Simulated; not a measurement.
Two states of TiCl$_{2}$

```
Ti Cl
1.0
     6.16600    0.00000    0.00000
     0.00000    6.16600    0.00000
     0.00000    0.00000    4.05323
Ti Cl
2 4
Direct
  0.00000 0.00000 0.00000
  0.50000 0.50000 0.50000
  0.30400 0.30400 0.00000
  0.69600 0.69600 0.00000
  0.80400 0.19600 0.50000
  0.19600 0.80400 0.50000
```

Level: PBE, with U_eff = 3.36 eV on Ti d (all-electron-ortho-atomic projectors); 420 eV; 4×4×6 Γ-centred mesh; gaussian occupations (width 0.015 eV); the program, fixed geometry.

State A: Ti1 up, Ti2 up (collinear spin). State B: Ti1 up, Ti2 down (collinear spin).

Question: Which state is lower, and how do they differ?

Answer: State A is lower by 3.6 meV an atom at zero smearing.

```
state  free energy (meV/atom)  largest moment in a small sphere (μB)  net moment (μB/cell)  gap on mesh (eV)  pressure (GPa)  largest force (eV/Å)
    A                     0.0                                   1.64                  4.00              3.00            -1.8                  0.05
    B                     3.6                                   1.62                  0.00              3.02            -1.7                  0.06
```

Origin: a known structure type with other elements, at an estimated volume, so it need not be a known compound.

Timing: of two timed runs behind this (inputs of 6 atoms), the shorter took 55 s of wall time and the longer 63 s, on one thread (processor not recorded). The program was a development build.
